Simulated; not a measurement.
A relaxed cell of Zr₃F₂ is given with its symmetry left out. The cell was found from a structure generator's guess, not taken from experiment.

Theory: DFT PBE, scalar-relativistic, plane waves, PAW. Cutoff 420 eV, Γ-centred mesh, Gaussian smearing, no spin polarisation.

```
CELL_PARAMETERS angstrom
5.43921 0.00000 0.00000
-2.71960 4.71049 0.00000
0.00000 0.00000 4.32042
ATOMIC_POSITIONS crystal
Zr 0.50000 0.00000 0.00000
Zr 0.00000 0.50000 0.00000
Zr 0.50000 0.50000 0.00000
F 0.00000 0.00000 0.50000
F 0.00000 0.00000 0.00000
```

Formation energies are uncorrected and refer to the elements' standard structures at the same level (F₂ as a molecule).

**Question.** What space group does it have?

**Answer.** P6/mmm (No. 191). Conventional cell: a = 5.439 Å, c = 4.320 Å. Zr is surrounded by 2 F at 2.72 Å and 4 Zr at 2.72 Å; F on its first site is surrounded by 2 F at 2.16 Å (long contacts); F on its second site is surrounded by 2 F at 2.16 Å and 6 Zr at 2.72 Å.

**Question.** How far does it lie from the elements in energy?

**Answer.** +0.20 eV/atom. A positive value: parting into the elements would lower its energy.

**Question.** Is it a metal?

**Answer.** Yes, bands cross the Fermi level on the 12×12×10 mesh.

The last run used a 12×12×10 mesh (in the run's order of axes) for its 5-atom cell and Gaussian smearing of 0.10 eV. The cell is a metal run without spin; a magnetic state may lie lower. A structure relaxed within its symmetry needn't be a true minimum. Another cell of Zr3F2 relaxed alike, in R32, lies 1.21 eV/atom lower, so this cell isn't the stable form at this level.

Wall time of the runs with 5 atoms in the input, where recorded: PBE single point (2 runs), 5.9 to 28 s each; PBE cell relaxation (3 runs), 57 s to 4.3 min each. They ran on one thread of Intel Xeon Platinum 8259CL (Skylake/Cascade Lake). Launch command: `dft run input.yaml --threads 1 --pin off --max-ram 2560MiB --backend cpu --events-out ev --progress --plain --runs-dir out`. Each time covers all that its run computed. The hosts were shared with other jobs. The program was a development build.
